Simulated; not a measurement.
**PrO2, single run**

The command:

```bash
dft run input.yaml --threads 1 --pin off --max-ram 2560MiB --backend cpu --events-out ev --progress --plain --runs-dir out
```

Input:

```yaml
crystal:
  lattice:
    - [2.72988101, 2.72988101, 0.0]
    - [-2.72988101, 2.72988101, 0.0]
    - [0.0, 0.0, 5.45976203]
  atoms:
    - { symbol: Pr, position: [0.0, 0.0, 0.0], spin: 1.2 }
    - { symbol: Pr, position: [0.5, 0.5, 0.5], spin: -1.2 }
    - { symbol: O, position: [0.5, 0.0, 0.25] }
    - { symbol: O, position: [0.0, 0.5, 0.75] }
    - { symbol: O, position: [0.5, 0.0, 0.75] }
    - { symbol: O, position: [0.0, 0.5, 0.25] }
kpoints:
  mp_grid: { grid: [5, 5, 4], shift: [0, 0, 0] }
magnetization:
  spin_polarized: true
scf:
  occupations: { method: fermi_dirac, width: 0.0865 }
  convergence: { dr2_threshold: 0.0 }
  max_iter: 60
hamiltonian:
  pseudopotentials: { kind: paw }
  xc: pbe
  hubbard:
    projectors: all-electron-ortho-atomic
    sites: [{ l: f, u_eff: 5.5, site: 0 }, { l: f, u_eff: 5.5, site: 1 }]
basis:
  ecutwfc: 420
output:
  forces: true
  stress: true
  eigenvalues: true
```

Origin of the cell: a known structure type with other elements, at an estimated volume, so it need not be a known compound.

Output:

```
Error: invalid value for `scf.convergence.dr2_threshold`: must be finite and > 0; got 0 eV
```

Q: What is wrong with this input?

A: It holds a threshold that can't be met: `scf.convergence.dr2_threshold` typed as 0.0. The input was rejected before any iteration.

Cost: the run behind this (6 atoms in its input) lasted 0.04 s of wall time on one thread of AMD EPYC 7R13 (Zen 3). The host was shared with other jobs. The program was a development build.
